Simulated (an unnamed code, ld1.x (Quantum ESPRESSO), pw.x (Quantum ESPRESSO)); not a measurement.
**Equation-of-state test of one TM potential (Ge)**

germanium (Ge), norm-conserving Troullier–Martins (Kleinman–Bylander form), made with ld1.x (Quantum ESPRESSO) 7.5 (PBE, scalar-relativistic). Core [Ar] 3d10, reference 4s2 4p2. Waves: 4s (bound): rc 1.80 bohr; 4p (bound): rc 2.25 bohr; 4d channel at 0.4 Ry: rc 2.00 bohr. Local part: all-electron potential smoothed inside 1.60 bohr (lloc = -1). Core correction: none.

Atomic tests: cutoffs needed: 18 Ry and 40 Ry (the cutoffs (Ry, on a coarse ladder) from which the occupation-weighted sum of valence levels, in a spherical-Bessel basis at the reference potential, stays within 10 and 1 mRy of its value at 400 Ry); ghost test: no extra level below or beside the all-electron valence levels (s, p, d, f tested) (spherical-Bessel basis up to 400 Ry, 20 bohr box); largest excitation error: +108 meV (all-electron minus pseudo) for 4s1 4p0, out of 7 test configurations.

Crystal test: fcc Ge in pw.x 7.5, no spin, 13³ k-points, Fermi–Dirac smearing 0.01 Ry, cutoffs 50/200 Ry. The reference is all-electron LAPW (unnamed code) with the same functional, mesh and smearing; V0 and B0 come from Birch–Murnaghan fits to the pressures at five volumes. Errors are pseudo minus all-electron; Δ is the rms difference of the E(V) curves that follow from these fits, minima aligned, over ±6 % about the mean V0. Mesh and smearing are coarse, so the numbers serve the comparison and aren't converged zero-temperature values; the lattice is a test structure that the element need not adopt.

All-electron: a0 = 4.278 Å (V0 = 19.58 Å³/atom), B0 = 60.8 GPa.

Problem. How far does the potential miss the all-electron equation of state?

Solution. mean pressure error (GPa): -1.03; a0 (Å): 4.255; a0 error (%): -0.56; B0 error (%): +4.0; Δ (meV/atom): 4.4. This is a poor potential for the solid.

```tsv
V (Å³/atom)	P all-electron (GPa)	P pseudo (GPa)
18.596	3.50	2.37
19.086	1.64	0.56
19.575	0.01	-1.01
20.064	-1.41	-2.39
20.554	-2.66	-3.59
```

Problem. At the middle volume, how do free energy and pressure move when the wave cutoff is lowered (ecutrho kept at four times it)?

Solution.

```json
{"cutoff (Ry)": "22", "shift of F (meV/atom)": "+202.9", "shift of P (GPa)": "+0.97"}
{"cutoff (Ry)": "30", "shift of F (meV/atom)": "+80.1", "shift of P (GPa)": "-1.32"}
{"cutoff (Ry)": "40", "shift of F (meV/atom)": "+9.8", "shift of P (GPa)": "-0.50"}
```

The run at the middle volume (84 k-points, 6 iterations) took about 5.3 s on one core of a shared host (Neoverse-V1, 32 threads, 247 GiB, load 9).
